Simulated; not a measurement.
Sc$_{2}$GaN$_{3}$ (Cmc2_1) at 2 levels of theory

One geometry, relaxed with PBE; plane waves with PAW potentials, scalar-relativistic. No spin polarisation. Gaps are the least over mesh and band path; pressure is positive in compression.

```cif
data_structure
_symmetry_space_group_name_H-M 'Cmc2_1'
_symmetry_Int_Tables_number 36
_cell_length_a 10.8024
_cell_length_b 6.2290
_cell_length_c 4.5872
_cell_angle_alpha 90.000
_cell_angle_beta 90.000
_cell_angle_gamma 90.000
_cell_volume 308.66
loop_
_atom_site_label
_atom_site_type_symbol
_atom_site_symmetry_multiplicity
_atom_site_Wyckoff_symbol
_atom_site_fract_x
_atom_site_fract_y
_atom_site_fract_z
_atom_site_occupancy
Sc1 Sc 8 b 0.83751 0.67392 0.94529 1
Ga1 Ga 4 a 0.00000 0.83445 0.46816 1
N1 N 8 b 0.66065 0.17033 0.43395 1
N2 N 4 a 0.00000 0.14550 0.41436 1
```

```csv
level,cutoff (eV),k mesh,gap (eV),pressure (GPa)
PBE,420,6×6×6,1.08,0.0
```

Task: What comes out on the same cell with r2SCAN?

Result:
```tsv
level	cutoff (eV)	k mesh	gap (eV)	pressure (GPa)
r2SCAN	500	6×6×6	1.45	-3.1
```

The cell was found from a proposed guess, not taken from experiment.

Wall time of the runs with 12 atoms in the input, where recorded: PBE single point, 6.9 min; PBE cell relaxation (2 runs), 74 s to 17 min each; r2SCAN single point, 10 min. They ran on one thread of Arm Neoverse V1. The times give a sense of scale, and aren't a controlled comparison. The hosts were shared with other jobs. The program was a development build.
